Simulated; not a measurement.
# AlGaAs2: the cost of one run

Computed with an electronic-structure code (reference: DFT, PBEsol, plane waves, PAW, unless a step's input says otherwise).

1 further run of the same task is left out (for a known fault of the program).

**1. The starting structure**

It takes space group R3m (No. 160, trigonal). Conventional cell: a = 4.013 Å, b = 4.013 Å, c = 19.637 Å, α = 90.00°, β = 90.00°, γ = 120.00°. Around Al (site symmetry 3m) lie 4 As at 2.45 to 2.46 Å. Around Ga (site symmetry 3m) lie 4 As at 2.46 Å. Around As (site symmetry 3m) lie 3 Al at 2.45 Å and 1 Ga at 2.46 Å. As (site symmetry 3m) is surrounded by 1 Al at 2.46 Å and 3 Ga at 2.46 Å.

Structure file:

```
CELL_PARAMETERS angstrom
2.00669 1.15856 6.54570
-2.00669 1.15856 6.54570
0.00000 -2.31713 6.54570
ATOMIC_POSITIONS crystal
Al 0.00033 0.00033 0.00033
Ga 0.49983 0.49983 0.49983
As 0.37473 0.37473 0.37473
As 0.87512 0.87512 0.87512
```

**2. The reference run**

The input, input.yaml:

```yaml
crystal:
  lattice:
    - [2.0066904829, 1.1585632905, 6.5457005996]
    - [-2.0066904829, 1.1585632905, 6.5457005996]
    - [0.0, -2.317126581, 6.5457005996]
  atoms:
    - { symbol: Al, position: [1.0003262827, 0.0003262827, 0.0003262827] }
    - { symbol: Ga, position: [0.4998281803, 0.4998281803, 0.4998281803] }
    - { symbol: As, position: [0.3747295485, 0.3747295485, 0.3747295485] }
    - { symbol: As, position: [0.8751159884, 0.8751159884, 0.8751159884] }
kpoints:
  mp_grid: { grid: [6, 6, 6] }
hamiltonian:
  xc: pbesol
scf:
  occupations: { method: fixed }
  n_extra_bands: 5
output:
  forces: true
  stress: true
  eigenvalues: true
```

Launch:

```sh
> dft run input.yaml --threads 4 --pin off --max-ram 3686MiB --backend cpu --events-out ev --progress --plain --runs-dir out
```

**Question.** How long does this run take on 4 threads of Arm Neoverse N1, shared host, and how much memory does it need?

About 3.9 s, with a peak of 0.39 GiB.
